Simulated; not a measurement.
**What a trial cell of Cd₃Cl₂ relaxes into**

Level of theory: DFT PBE, scalar-relativistic, plane waves, PAW. Cutoff 420 eV, Gaussian smearing, Γ-centred meshes. Cell and atoms relax first on a coarse mesh, the cell is then made exact in the group found at 0.06 to 0.08 Å, and last on a converged mesh; the steps can't lower the symmetry of their start. No spin polarisation.

The guess for Cd₃Cl₂ was made by a generator: species swapped into a database cell of Mg2C3 (C2/m, No. 12), with Cl on the Mg sites and Cd on the C sites. The dimensions are guesses.

```
Cd Cl
1.0
     2.99691   -2.91565    0.00000
     2.99691    2.91565    0.00000
    -1.52243    0.00000    5.99666
Cd Cl
3 2
Cartesian
  1.3934 0.0000 1.5681
  3.0780 0.0000 4.4285
  2.2357 0.0000 2.9983
  4.5410 0.0000 1.2059
  -0.0696 0.0000 4.7907
```

Energies over the elements count from the elements' standard structures at the same level (Cl₂ as a molecule), with no fitted energy shifts.

Q: What does it relax into?

A: The symmetry stays C2/m (No. 12). The volume per atom grows by 45.4 %, from 21.0 to 30.5 Å³. The shortest distance goes from 1.66 Å (Cd–Cd) to 2.65 Å (Cd–Cl). Conventional cell: a = 6.439 Å, b = 6.332 Å, c = 7.513 Å, β = 95.9°. Around Cd on a site of symmetry m lie 2 Cl at 2.65–2.70 Å, 1 Cd at 2.71 Å and 2 Cl at 3.29 Å; Cd on a site of symmetry 2/m has 2 Cd at 2.71 Å; Cl is surrounded by 2 Cd at 2.65–2.70 Å.

```
Cd Cl
1.0
     3.21934   -3.16594    0.00000
     3.21934    3.16594    0.00000
    -0.77121    0.00000    7.47371
Cd Cl
3 2
Cartesian
  1.1111 0.0000 1.6466
  4.5564 0.0000 5.8271
  2.8337 0.0000 3.7369
  4.9779 0.0000 1.0279
  0.6896 0.0000 6.4458
```

Q: How does it come out in energy, and is it a metal?

A: The energy over the elements is −0.567 eV/atom. The gap on the 6×6×4 mesh of the 5-atom cell is 1.70 eV.

The last run used Gaussian smearing of 0.02 eV. Weakly bound directions are ill-defined at this level, which has no dispersion term. Kohn–Sham gaps at this level usually fall short of measured ones. A later test with randomly moved atoms led to a structure 29 meV/atom lower, so this end is a saddle point or a shallow minimum. Another cell of the same search, in P-1, lies 29 meV/atom lower, so this cell isn't the stable form at this level.

Timing: 3 of the runs behind this (PBE cell relaxation; inputs of 5 atoms) needed 73 s to 1.9 min of wall time each, on one thread of Arm Neoverse V1. Launch command: `dft run input.yaml --threads 1 --pin off --max-ram 2560MiB --backend cpu --events-out ev --progress --plain --runs-dir out`. The hosts were shared with other jobs. The program was a development build.
